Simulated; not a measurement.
All cells below were computed with PBE (plane-wave PAW, no spin polarisation, atoms fixed as given).

Problem. Which of them gave these results: gap on the mesh 2.26 eV, pressure -4.0 GPa, largest force 1.39 eV/Å, largest positive Bader charge +1.99 e?
A.
BaAlGeH (420 eV, 3×5×3 mesh on the cell that ran, as a rule the primitive one, fermi-dirac 0.0384 eV)
```
Ba Al Ge H
1.0
     2.12932    3.68885   -5.03074
    -2.25351    3.93286    0.12430
     2.03661    3.97994    5.20211
Ba Al Ge H
2 2 2 2
Direct
  0.00686 0.99127 0.99687
  0.51252 0.97122 0.51902
  0.06473 0.67480 0.60171
  0.57512 0.66799 0.10938
  0.43090 0.37153 0.88185
  0.94492 0.31590 0.39805
  0.39172 0.65873 0.27193
  0.89417 0.65250 0.77221
```
B.
BeTe (420 eV, 8×8×8 mesh on the cell that ran, as a rule the primitive one, fermi-dirac 0.1411 eV)
```
Be Te
1.0
     0.00000    2.92686    2.92686
     2.92686    0.00000    2.92686
     2.92686    2.92686    0.00000
Be Te
1 1
Direct
  0.00000 0.00000 0.00000
  0.25000 0.25000 0.25000
```
C.
KYS2 (420 eV, 7×7×7 mesh on the cell that ran, as a rule the primitive one, fermi-dirac 0.0646 eV)
```cif
data_structure
_symmetry_space_group_name_H-M 'R-3m:H'
_symmetry_Int_Tables_number 166
_cell_length_a 4.2184
_cell_length_b 4.2184
_cell_length_c 21.1610
_cell_angle_alpha 90.000
_cell_angle_beta 90.000
_cell_angle_gamma 120.000
_cell_volume 326.10
loop_
_atom_site_label
_atom_site_type_symbol
_atom_site_symmetry_multiplicity
_atom_site_Wyckoff_symbol
_atom_site_fract_x
_atom_site_fract_y
_atom_site_fract_z
_atom_site_occupancy
Y1 Y 3 b 0.66667 0.33333 0.83333 1
K1 K 3 a 0.00000 0.00000 0.00000 1
S1 S 6 c 0.33333 0.66667 0.90927 1
```

Solution. C. The others gave BaAlGeH: gap 0.94 eV, 0.8 GPa; BeTe: gap 2.24 eV, -4.6 GPa.

Origins: KYS2, a known structure type with other elements, at an estimated volume; BaAlGeH, a known structure type with other elements, at an estimated volume; BeTe, a known structure type with other elements, at an estimated volume. Caveats for one or more cells: an odd or shifted mesh can miss the band edges, so this level's true gap may be smaller; no spin-orbit coupling, which can shift this gap by tenths of an eV.

Timing: 3 timed runs behind this (inputs of 2 to 8 atoms) took 18 s to 1.8 min of wall time each, on one thread (processor not recorded). The program was a development build.
